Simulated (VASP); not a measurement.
# From VASP inputs to the unnamed code: MgSe (strained zincblende)

INCAR

```
NELM = 120
NBANDS = 11
IBRION = -1
NSW = 0
ISMEAR = 0
ENCUT = 520
SIGMA = 0.01
METAGGA = R2SCAN
ISIF = 2
PREC = Accurate
ALGO = Normal
LCHARG = .FALSE.
LWAVE = .FALSE.
EDIFF = 1E-7
LASPH = .TRUE.
LREAL = .FALSE.
```

KPOINTS

```
KPOINTS created by Atomic Simulation Environment
0
Gamma
8 8 8
0 0 0
```

KPOINTS_OPT

```
special points
6
Reciprocal
0.0000000000 0.0000000000 0.0000000000 1
-0.5000000000 -0.5000000000 0.0000000000 1
-0.3750000000 -0.3750000000 0.2500000000 1
-0.3750000000 0.0000000000 0.3750000000 1
0.0000000000 0.0000000000 0.5000000000 1
-0.5000000000 -0.2500000000 0.2500000000 1
```

POSCAR

```
Mg Se
 1.0000000000000000
     0.0000000000000000    3.0032769011000000    2.9320939017000001
     3.0032769011000000    0.0000000000000000    2.9320939017000001
     3.0032769011000000    3.0032769011000000    0.0000000000000000
 Mg  Se
   1   1
Cartesian
  0.0000000000000000  0.0000000000000000  0.0000000000000000
  1.5016384505499998  1.5016384505499998  1.4660469508500000
```

VASP ran with the recommended PBE PAW datasets (8 valence electrons in the cell).

**Question.** Translate these files to an unnamed-code input.

**Answer.** 

```yaml
crystal:
  lattice:
    - [0.0, 3.0032769011, 2.9320939017]
    - [3.0032769011, 0.0, 2.9320939017]
    - [3.0032769011, 3.0032769011, 0.0]
  atoms:
    - { symbol: Mg, position: [0.0, 0.0, 0.0] }
    - { symbol: Se, position: [0.25, 0.25, 0.25] }
kpoints:
  mp_grid: { grid: [8, 8, 8] }
  band_path:
    path:
      - [0.0, 0.0, 0.0]
      - [-0.5, -0.5, 0.0]
      - [-0.375, -0.375, 0.25]
      - [-0.375, 0.0, 0.375]
      - [0.0, 0.0, 0.5]
      - [-0.5, -0.25, 0.25]
    npoints: 1
hamiltonian:
  xc: r2scan
scf:
  occupations: { method: fixed }
  n_extra_bands: 4
output:
  forces: true
  stress: true
  eigenvalues: true
```

Other inputs would serve too.

```csv
,VASP,unnamed code
gap between bands v and c,3.24 eV,3.26 eV
least direct gap,3.24 eV,3.26 eV
pressure,-0.5 GPa,-0.3 GPa
```

Datasets and cutoffs are each program's own. VASP's cell holds 8 valence electrons and the unnamed code's 26. The unnamed code's stress includes a Pulay correction; VASP's doesn't.

Cost: the r2SCAN single point behind this (2 atoms in its input) took 58 s on one MPI rank of Intel Xeon Platinum 8488C. Launch command: `mpirun -np 1 vasp_std`. The host was shared with other jobs, which can slow a run.
